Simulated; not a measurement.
# LaCo2B2 (ThCr2Si2 type): response to moved atoms and strain

How does LaCo2B2 (ThCr2Si2 type) push back when it is distorted? Each run changes the relaxed cell in one way.

Method: DFT r²SCAN, scalar-relativistic, plane waves, PAW.

1 further run of the same task is left out (it didn't finish).

**1. The system as given**

It takes space group I4/mmm (No. 139, tetragonal). The conventional cell has a = 3.581 Å, b = 3.581 Å, c = 10.289 Å, α = 90.00°, β = 90.00°, γ = 90.00°. La (site symmetry 4/mmm) is surrounded by 10 B at 3.07 to 3.40 Å and 8 Co at 3.13 Å. Around Co (site symmetry -4m2) lie 4 B at 1.97 Å. Around B (site symmetry 4mm) lie 4 Co at 1.97 Å.

Structure file:

```xyz
5
Lattice="-1.7905 1.7905 5.1444 1.7905 -1.7905 5.1444 1.7905 1.7905 -5.1444" Properties=species:S:1:pos:R:3 pbc="T T T"
La    0.0000    0.0000    0.0000
Co    0.0000    1.7905    2.5722
Co    1.7905    0.0000    2.5722
B     0.0000    0.0000    3.4020
B     0.0000    0.0000    6.8869
```

An earlier run at r²SCAN left this cell at 13.194 Å³/atom and -0.09 GPa (12×12×12 mesh).

The changes: atom 3 (Co) moved 0.02 Å along z; strain e6 = +0.02, atoms carried along; all atoms moved at random (σ = 0.06 Å), cell strained at random (1 %).

**2. Atom 3 (Co) moved 0.02 Å along z**

File input.yaml:

```yaml
crystal:
  lattice:
    - [-1.7905046041, 1.7905046041, 5.1444316619]
    - [1.7905046041, -1.7905046041, 5.1444316619]
    - [1.7905046041, 1.7905046041, -5.1444316619]
  atoms:
    - { symbol: La, position: [0.0, 0.0, 0.0] }
    - { symbol: Co, position: [0.75, 0.25, 0.5], spin: 0.05 }
    - { symbol: Co, position: [0.2519438493, 0.7519438493, 0.5], spin: 0.05 }
    - { symbol: B, position: [0.3306451425, 0.3306451425, 0.0] }
    - { symbol: B, position: [0.6693548575, 0.6693548575, 0.0] }
basis:
  ecutwfc: 500
  ecutrho_ratio: 4
kpoints:
  mp_grid: { grid: [12, 12, 12] }
hamiltonian:
  xc: r2scan
scf:
  occupations: { method: gaussian, width: 0.05 }
output:
  forces: true
  stress: true
  eigenvalues: true
  populations: true
  write_density: true
  write_potential: true
  elf: true
  volumetric_format: npy
magnetization:
  spin_polarized: true
checkpoint:
  read: start.run
  write: ck
  compress: false
  write_wavefunctions: false
  write_every: 100000
```

start.run holds the converged state of the cell before the atoms were moved.

Started as:

```sh
> dft run input.yaml --threads 4 --pin off --max-ram 8192MiB --backend cpu --events-out ev --progress --plain --runs-dir out
```

Output:

```text
Warning: checkpoint.read: the run can stay near the saved state's solution: 1 site(s) moved relative to the saved geometry (max |Δs| = 1.944e-3 fractional); the SCF starts from the saved state under `checkpoint.density_extrapolation: transplant`, in force with no word given. A run without `checkpoint.read` takes nothing of the state. A lower free energy from it at the same positions (and U, V and field ramp, if any) shows a solution that this start missed, and an equal or higher one rules none out (checkpoint.read, Limitations, in the input reference)
Warning: checkpoint.read: basis.fft_grid_basis: the saved state records [[1, 0, 1], [0, 1, 1], [0, 0, 1]]; without it this run's FFT boxes would lie on [[1, 0, 0], [0, 1, 0], [0, 0, 1]]; this run lays them on the saved basis, on which the saved density and orbitals are stored
Warning: RAYON_NUM_THREADS=4 ignored (pool sized by the plan → 4); use --threads N
La: projections on atomic orbitals take those of the free atom [Kr 4d10] 4f0 5s2 5p6 5d1 6s2, of charge +0.00 (hamiltonian.pseudopotentials.projection_atoms); the dataset's partial waves leave at most 1.9e-5 of an orbital's norm unspanned inside its sphere
Engine: dft, x86_64-unknown-linux-gnu
Pseudopotentials: kind: paw
Pseudopotential: La, paw, valence charge 11, recommended cutoff 500 eV (meta_gga), La.paw
Pseudopotential: Co, paw, valence charge 17, recommended cutoff 500 eV (meta_gga), Co.paw
Pseudopotential: B, paw, valence charge 3, recommended cutoff 500 eV (meta_gga), B.paw
Functional definition: r2SCAN
  parameter k0 = 0.174
  parameter k1 = 0.065
  parameter a1 = 4.9479
  exchange = r2scan_x(k0 = k0, k1 = k1, a1 = a1)
  correlation = r2scan_c
scf.n_extra_bands: the run solves 46 bands and not the automatic 31, as the state that it takes up was solved on those
Crystal: 5 atoms, lattice volume = 65.970 Å³
Basis set: ecut = 500 eV, 1679 PW (Γ), FFT grids on a1+a3, a2+a3, a3, exchange–correlation on 108×108×180 points (64 copies of the dense FFT grid, shifted against one another)
Bands: 46, of which v1, the nominal top of the filled ones, is band 26 counted from 1 (25 counted from 0)
Symmetry: 4 space group operations
Space group: Imm2 (ITA 44), of the structure as read, at distance tolerance 4.0e-5 Å
Magnetic group: BNS 44.229 (UNI 327), of the structure as read, at distance tolerance 4.0e-5 Å
k-points: 280 of 1728 (time reversal used)
Non-local potential: La, projectors of the file, l = 0: 3, l = 1: 2, l = 2: 2, l = 3: 3
Non-local potential: Co, projectors of the file, l = 0: 3, l = 1: 2, l = 2: 3, l = 3: 1
Non-local potential: B, projectors of the file, l = 0: 2, l = 1: 2, l = 2: 1
PAW form: soft (Blöchl's): semilocal exchange-correlation on the pseudo side does not see the compensation charge
PAW frozen core: La, regenerated for the run's functional (the file was generated under x = pbe(κ = 0.804, μ = 0.2195149727645171), c = pbe(β = 0.06672455060314922))
PAW frozen core: Co, regenerated for the run's functional (the file was generated under x = pbe(κ = 0.804, μ = 0.2195149727645171), c = pbe(β = 0.06672455060314922))
PAW frozen core: B, regenerated for the run's functional (the file was generated under x = pbe(κ = 0.804, μ = 0.2195149727645171), c = pbe(β = 0.06672455060314922))
PAW one-centre angular grid: La, 974 points (default); XC on 160 Gauss nodes
PAW one-centre angular grid: Co, 590 points (default); XC on 160 Gauss nodes
PAW one-centre angular grid: B, 302 points (default); XC on 160 Gauss nodes
Initial density: read from a saved state, or passed on in memory by an earlier SCF of this step, an earlier step, the calling program or the single point that the run made first, carried with its atoms to this geometry
Starting moments: Σ|m| = 0.1 μB on 2 of 5 sites; this step starts from the density that it was given
Initial wavefunctions: pseudopotential atomic-orbital guess
Functional: x = r2scan, c = r2scan; τ floored in thin density (d = 2e-4 eV/Å³)
iter 1 solved again at ethr=1.06e-5 eV; its pass at ethr=3.10e-3 eV (dr2=5.41e-3 eV) is discarded
SCF iter   1: F=—  HF=-16843.054584 eV  |F-HF|=—  |Δ(HF+E_count)|=         —  Δρ=2.35e-3 (↑2.35e-3 ↓2.10e-3)  dr2=5.42e-3  dr2_τ=2.19e-2  dr2_m=1.54e-5  M=-0.000 μB ∫|m|=0.000 μB  β_m=0.30  ethr=1.06e-5  ⟨swp⟩=3.0  Hψ=143675  notcnv=0
preconditioner: auto → Kerker (q_TF=auto, 2.614 Å⁻¹)  [metal: Δε(μ)=0.005 eV  Ē_g=10.957 eV  σ=0.050 eV  W_gap=0.06  n_scr=24 (ndim 8)  ℏωp=26.3 eV  f_vac=0.000  D(μ)=2.29/eV (n_scr^D=16)]
spin=Collinear: Kerker preconditioning applied to the charge; magnetization (m = ρ↑ − ρ↓) channel mixes plain (no charge-response kernel on spin).
SCF iter   2: F=—  HF=-16843.083027 eV  |F-HF|=—  |Δ(HF+E_count)|=   2.84e-2  Δρ=1.29e-3 (↑1.29e-3 ↓1.14e-3)  dr2=1.86e-3  dr2_τ=1.30e-4  dr2_m=7.38e-6  M=-0.000 μB ∫|m|=0.000 μB  β_m=0.30  ethr=1.06e-5  ⟨swp⟩=2.0  Hψ=51444  notcnv=0  κ⁻¹=1.0e0(r=1)
SCF iter   3: F=—  HF=-16843.082926 eV  |F-HF|=—  |Δ(HF+E_count)|=   1.01e-4  Δρ=1.04e-3 (↑1.04e-3 ↓9.69e-4)  dr2=1.65e-3  dr2_τ=1.35e-5  dr2_m=3.15e-6  M=-0.000 μB ∫|m|=0.000 μB  β_m=0.30  ethr=3.65e-6  ⟨swp⟩=1.0  Hψ=25760  notcnv=0  κ⁻¹=7.9e-2(r=2)
SCF iter   4: F=—  HF=-16843.082860 eV  |F-HF|=—  |Δ(HF+E_count)|=   6.60e-5  Δρ=7.68e-4 (↑7.68e-4 ↓7.01e-4)  dr2=8.97e-4  dr2_τ=1.16e-5  dr2_m=2.24e-6  M=-0.000 μB ∫|m|=0.000 μB  β_m=0.60  ethr=3.24e-6  ⟨swp⟩=1.0  Hψ=25760  notcnv=0  κ⁻¹=6.1e-3(r=3)
SCF iter   5: F=—  HF=-16843.082790 eV  |F-HF|=—  |Δ(HF+E_count)|=   7.03e-5  Δρ=1.67e-4 (↑1.67e-4 ↓1.66e-4)  dr2=7.93e-5  dr2_τ=1.18e-6  dr2_m=1.90e-9  M=-0.000 μB ∫|m|=0.000 μB  β_m=0.33  ethr=1.76e-6  ⟨swp⟩=2.0  Hψ=39146  notcnv=0  κ⁻¹=5.4e-4(r=4)
SCF iter   6: F=—  HF=-16843.082783 eV  |F-HF|=—  |Δ(HF+E_count)|=   7.49e-6  Δρ=1.45e-4 (↑1.45e-4 ↓1.38e-4)  dr2=4.64e-5  dr2_τ=8.21e-7  dr2_m=1.37e-8  M=-0.000 μB ∫|m|=0.000 μB  β_m=0.30  ethr=1.55e-7  ⟨swp⟩=1.0  Hψ=25760  notcnv=0  κ⁻¹=2.6e-4(r=5)
SCF iter   7: F=—  HF=-16843.082777 eV  |F-HF|=—  |Δ(HF+E_count)|=   5.19e-6  Δρ=6.56e-5 (↑6.56e-5 ↓6.06e-5)  dr2=9.51e-6  dr2_τ=7.82e-8  dr2_m=1.01e-8  M=-0.000 μB ∫|m|=0.000 μB  β_m=0.30  ethr=9.09e-8  ⟨swp⟩=1.1  Hψ=26817  notcnv=0  κ⁻¹=1.1e-4(r=6)
SCF iter   8: F=—  HF=-16843.082776 eV  |F-HF|=—  |Δ(HF+E_count)|=   1.88e-6  Δρ=3.79e-5 (↑3.79e-5 ↓3.77e-5)  dr2=1.12e-6  dr2_τ=6.74e-8  dr2_m=1.67e-9  M=-0.000 μB ∫|m|=0.000 μB  β_m=0.74  ethr=1.87e-8  ⟨swp⟩=2.0  Hψ=32086  notcnv=0  κ⁻¹=4.3e-6(r=7)
SCF iter   9: F=—  HF=-16843.082777 eV  |F-HF|=—  |Δ(HF+E_count)|=   1.70e-6  Δρ=1.16e-5 (↑1.16e-5 ↓1.16e-5)  dr2=2.02e-7  dr2_τ=3.36e-9  dr2_m=1.41e-11  M=-0.000 μB ∫|m|=0.000 μB  β_m=0.51  ethr=2.19e-9  ⟨swp⟩=2.0  Hψ=40001  notcnv=0  κ⁻¹=6.8e-7(r=8)
SCF iter  10: F=-16843.082777 eV  HF=-16843.082777 eV  |F-HF|=2.67e-8  |Δ(HF+E_count)|=   1.33e-7  Δρ=6.92e-6 (↑6.92e-6 ↓6.77e-6)  dr2=7.25e-8  dr2_τ=2.23e-9  dr2_m=3.56e-11  M=-0.000 μB ∫|m|=0.000 μB  ethr=1.96e-10  ⟨swp⟩=8.0  Hψ=126247  notcnv=0
SCF 1 converged in 10 iterations: F = -16843.082777 eV  dr2 = 7.25e-8
WARN: the starting moments were not kept: the SCF closed with an absolute magnetisation of 5.5e-6 μB, where they sum to 0.1 μB in size (2 sites). That is at most 0.1 of that sum. Measured as dr2_m measures the in/out step, that magnetisation stands 1.2e-11 eV from none, at or under the dr2_threshold of 1.0e-7 eV: it is no larger than a step whose dr2_m would equal this threshold. The system may hold no moment; this SCF shows only that its start led to no more than that. This SCF took its magnetisation from a saved state (the deck's checkpoint.read, a session's seed or a resume), or from the single point or search that the run made first, and not from the starting moments. Where the run's atoms have moved since that state, how it is taken is a key of its own (checkpoint.density_extrapolation: follow_atoms, where typed, takes the whole of its magnetisation to them with its atoms, but for some exceptions; the density_extrapolation keyword of a session's seed is the same key). To be rid of a resumed run's state, run its deck in a fresh run directory. To be rid of the state of a single point that the run made first, give starting moments in the input or, where a deck that gives them still makes one, type scf.lower_state_search: off. To try another start, run it without that state.
this state was not tested for a lower state beside it, because the mixer in use, unlike msr1, does not test its closes by its own steps (another_mixer; see scf.mixing.algorithm and scf.lower_state_search)
SCF converged after 10 iterations
Magnetization: -0.0000 μB (25.5000 up, 25.5000 down)
Absolute magnetization: 0.0000 μB (∫|ρ↑−ρ↓|, with the PAW one-centre terms)
Spin contamination: 0.0000 ħ² per cell (⟨S²⟩ above its minimum at these occupations)
Per-site moments (μB) at R_I (Å): [(-5.11715567561311e-9, 1.2679267441664883), (9.153909953008114e-7, 0.8140357577529338), (-1.7402651897930176e-6, 0.8106015130589374), (3.210552376997428e-7, 0.8106015130589374), (-3.3541083608634884e-7, 0.8140357577529339)]
Free energy (F): -16843.082777 eV
Harris-Foulkes:  -16843.082777 eV  (|F-HF|=2.67e-8)
Internal energy: -16843.079944 eV  (E = F + TS)
E sigma→0 (E₀):  -16843.081361 eV
Entropy (-TS):   -0.002834 eV (-0.567 meV/atom)
Fermi energy:    14.419810 eV
--- Per-component energies (eV) ---
  E_band       = -640.764849
  E_kinetic    = 1204.983893
  E_local      = -8909.148986  (includes V_loc(G=0)·N_el)
  E_nonlocal   = 1024.556136
  E_hartree    = 3893.484444
  E_xc         = -513.379910
  E_vxc        = -707.649037  (∫ρ·V_xc dr)
  E_paw        = -8643.898510  (= ΣΔE_a)
  E_vpaw       = -1082.443540  (= ΣTr[D̂ρ^β])
  E_aug_tail   = 0.000058  (compensation charges beyond the density's cutoff)
  E_vtau       = 41.969201  (kinetic-family band-sum trace: ∫τ·v_τ [+ j·A + Jᵃ·Aᵃ] dr)
  E_ewald      = -4899.118285
  E_core_change = -0.558784  (= ΣΔE_core)
  E_smearing   = -0.002834  (= −TS)
  E_closure    = -0.000000  (closes the sum)
  Σ components = -16843.082777   (vs F -16843.082777, Δ=0.00e0)
--- Forces (eV/Å), atoms counted from 1 ---
  atom   1  La     0.00000000     0.00000000     0.05835540
  atom   2  Co     0.00000000     0.00000000     0.00370215
  atom   3  Co     0.00000000     0.00000000    -0.20802538
  atom   4  B      0.00000000     0.00000000     0.07475920
  atom   5  B      0.00000000     0.00000000     0.07167806
  max |Σ_I F_I| component: 4.69e-4 eV/Å
--- Stress (GPa, compression-positive) ---
        0.197642       0.000000       0.000000
        0.000000      -0.367421       0.000000
        0.000000       0.000000      -0.081529
  P = ⅓ Tr σ = -0.0838 GPa (-0.838 kbar)
--- Band table (eV; the first three rows and the last of 560) ---
  k-point 0 ↑: bands = ["-84.1037", "-84.0729", "-46.1067", "-46.0953", "-45.9638", "-45.9524", "-45.7372", "-45.7044", "-19.1181", "-2.5310", "-1.9762", "-1.9741", "3.6829", "7.1826", "9.8273", "10.8873", "10.9009", "11.0719", "11.7376", "12.0760", "12.0774", "13.2038", "13.6305", "13.9230", "14.0589", "14.0599", "14.1441", "14.7322", "17.0318", "17.0354", "17.0544", "17.2925", "17.4420", "17.5482", "17.5507", "19.9975", "20.0056", "20.2945", "20.3941", "21.0576", "21.0882", "21.4158", "22.8722", "22.9675", "23.9129", "27.7332"]
  k-point 1 ↑: bands = ["-84.1026", "-84.0739", "-46.1046", "-46.0882", "-45.9713", "-45.9548", "-45.7361", "-45.7055", "-19.1023", "-2.5057", "-2.0723", "-2.0461", "3.8719", "7.1870", "10.0176", "10.7048", "10.9689", "11.2296", "11.3962", "11.7542", "12.4545", "13.1504", "13.5207", "13.7763", "13.9923", "14.0239", "14.3641", "14.9746", "16.8784", "17.0723", "17.1343", "17.3186", "17.4408", "17.5249", "17.5326", "18.9763", "20.0248", "20.3161", "20.4242", "20.8425", "21.0393", "21.9953", "23.0412", "23.4825", "24.0654", "27.3505"]
  k-point 2 ↑: bands = ["-84.0998", "-84.0767", "-46.1067", "-46.0610", "-45.9996", "-45.9535", "-45.7332", "-45.7085", "-19.0590", "-2.4376", "-2.3079", "-2.2340", "4.3984", "7.2055", "10.1243", "10.7645", "10.9250", "11.1288", "11.1783", "11.4352", "12.7495", "13.0224", "13.2621", "13.5008", "13.8212", "14.2183", "14.9535", "15.1832", "16.3957", "17.1708", "17.2900", "17.3636", "17.4231", "17.4320", "17.4857", "18.0852", "19.8801", "20.0766", "20.3432", "20.9453", "20.9910", "21.4606", "23.0221", "24.9205", "24.9476", "27.0687"]
  k-point 279 ↓: bands = ["-84.1037", "-84.0729", "-46.1067", "-46.0953", "-45.9638", "-45.9524", "-45.7373", "-45.7044", "-19.1146", "-2.7197", "-1.9735", "-1.9714", "4.6128", "6.7282", "9.5430", "10.5989", "10.6062", "11.0751", "11.3362", "12.2117", "12.2175", "12.4640", "13.6371", "14.6195", "14.6436", "14.7322", "15.0701", "15.4550", "16.4816", "16.7484", "17.1767", "17.1789", "17.4680", "17.8071", "17.8166", "18.5445", "18.6645", "18.6721", "20.2144", "20.6951", "21.0989", "21.1040", "23.9053", "23.9144", "25.0466", "27.0746"]
--- Löwdin populations: 5 sites ---
  site symbol       q [e]    m [muB]
     0     La     10.6038    -0.0000
     1     Co     16.3466     0.0000
     2     Co     16.3466    -0.0000
     3      B      3.7399     0.0000
     4      B      3.7379    -0.0000
  spilling = 0.004415 (of n_electrons = 51.000000)
```

Run time: 65 s. Hardware: 4 threads of Intel Xeon Platinum 8488C (Sapphire Rapids), shared host; peak memory 1.9 GiB.

Read off: volume 13.194 Å³/atom, pressure -0.08 GPa, metallic, no moment left.

Forces on the atoms, as numbers:

```
atom  x (eV/Å)  y (eV/Å)  z (eV/Å)
 La1     0.000     0.000     0.058
 Co3     0.000     0.000    -0.208
  B4     0.000     0.000     0.075
  B5     0.000     0.000     0.072
```

The maps below are laid out on this run's own conventional cell (a, b, c = 3.581, 3.581, 10.289 Å).

Density in a lattice plane of the grid's cell (edges 3.58 and 10.29 Å, at 0.000 of the third edge), which holds La and Co and B.

Values in e/Å³, 12 rows by 6 columns:
```
 1.20  0.69  0.17  0.11  0.17  0.69
 0.13  0.15  0.35  0.87  0.35  0.15
 0.45  0.45  3.74 49.53  3.74  0.45
 0.27  0.69  0.51  0.88  0.51  0.69
 0.32  0.24  0.14  0.11  0.14  0.24
 0.11  0.09  0.08  0.07  0.08  0.09
 0.32  0.24  0.14  0.11  0.14  0.24
 0.27  0.69  0.49  0.78  0.49  0.69
 0.46  0.45  3.74 49.53  3.74  0.45
 0.13  0.16  0.38  0.98  0.37  0.16
 1.20  0.69  0.17  0.12  0.17  0.69
 1.33  1.70  0.37  0.07  0.37  1.70
```
Columns run along the first of these edges and rows up along the second, over one cell in 6 and 12 even steps from the bottom left corner. Atoms in the plane (fractional): La at (0.00, 0.00), Co at (0.50, 0.75), Co at (0.50, 0.25), B at (0.00, 0.67), B at (0.00, 0.33).

ELF in the same plane.

Ten even steps from ' ' (0.02) to '@' (0.97):
```
++%%##..  ..##%%
##++....::....++
    ..........  
--::..--++--..::
++++::##@@##::++
  ++==--++--==++
  ==**::..::**==
**##**--::--**##
**++--..  ..--++
==--..      ..--
**++--      --++
**##**--::--**##
  ==**::..::**--
  ++==--++--==++
++++::##@@##::++
--::..--++--..::
    ..........  
##++....::....++
++%%##..  ..##%%
  ==%%::  ::%%==
```
Columns run along the first of these edges and rows up along the second, over one cell in 8 and 20 even steps from the bottom left corner. Atoms in the plane (fractional): La at (0.00, 0.00), Co at (0.50, 0.75), Co at (0.50, 0.25), B at (0.00, 0.67), B at (0.00, 0.33).

Both are smooth fields of the valence electrons: close to the nuclei they are not physical.

Maxima of ELF outside the ion cores: 0.74 beside B, off the lines to its neighbours, 1.0 Å from B.

(Part 1 of 2 ends here.)
